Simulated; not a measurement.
This HfTi2O6 structure is the end of a relaxation. The cell was found from a structure generator's guess, not taken from experiment.

All numbers below come from an electronic-structure code, DFT PBE, scalar-relativistic, plane waves, PAW. Cutoff 420 eV, Γ-centred mesh, Gaussian smearing, no spin polarisation.

```yaml
crystal:
  lattice:
    - [-1.74209, 1.74209, 7.39311]
    - [1.74209, -1.74209, 7.39311]
    - [1.74209, 1.74209, -7.39311]
  atoms:
    - { symbol: Hf, position: [0.00000, 0.00000, 0.00000] }
    - { symbol: Ti, position: [0.66882, 0.66882, 0.00000] }
    - { symbol: Ti, position: [0.33118, 0.33118, 0.00000] }
    - { symbol: O, position: [0.75000, 0.25000, 0.50000] }
    - { symbol: O, position: [0.41275, 0.91275, 0.50000] }
    - { symbol: O, position: [0.08725, 0.58725, 0.50000] }
    - { symbol: O, position: [0.91275, 0.41275, 0.50000] }
    - { symbol: O, position: [0.58725, 0.08725, 0.50000] }
    - { symbol: O, position: [0.25000, 0.75000, 0.50000] }
```

Energies over the elements count from the elements' standard structures at the same level (O₂ as a molecule), with no fitted energy shifts.

Task: Find its symmetry and describe it.

Result: I4/mmm (No. 139), with Hf and Ti ordered on fluorite sites. Conventional cell: a = 3.484 Å, c = 14.786 Å. Hf is surrounded by 8 O at 2.17 Å, 4 Hf at 3.48 Å and 8 Ti at 3.51 Å; Ti is surrounded by 8 O at 2.12 Å, 8 Ti at 3.44–3.48 Å and 4 Hf at 3.51 Å; O on a site of symmetry -4m2 is surrounded by 4 Ti at 2.12 Å and 6 O at 2.41–2.46 Å; around O on a site of symmetry 2mm lie 2 Ti at 2.12 Å, 2 Hf at 2.17 Å and 6 O at 2.41–2.58 Å.

Task: What is its formation energy per atom?

Result: −2.921 eV/atom.

Task: Is it a metal?

Result: No, the gap on the 12×12×12 mesh is 1.25 eV.

The last run used a 12×12×12 mesh for its 9-atom cell and Gaussian smearing of 0.02 eV. These runs have no spin–orbit coupling, which can matter for Hf. Kohn–Sham gaps at this level usually fall short of measured ones. A structure relaxed within its symmetry needn't be a true minimum. Another cell of HfTi2O6 relaxed alike, in P-3m1, lies 16 meV/atom lower, so this cell isn't the stable form at this level.

Wall time of the runs with 9 atoms in the input, where recorded: PBE single point, 60 s; PBE cell relaxation (3 runs), 43 s to 4.7 min each. They ran on one thread of Intel Xeon Platinum 8259CL (Skylake/Cascade Lake). Launch command: `dft run input.yaml --threads 1 --pin off --max-ram 2560MiB --backend cpu --events-out ev --progress --plain --runs-dir out`. Each time covers all that its run computed. The hosts were shared with other jobs. The program was a development build.
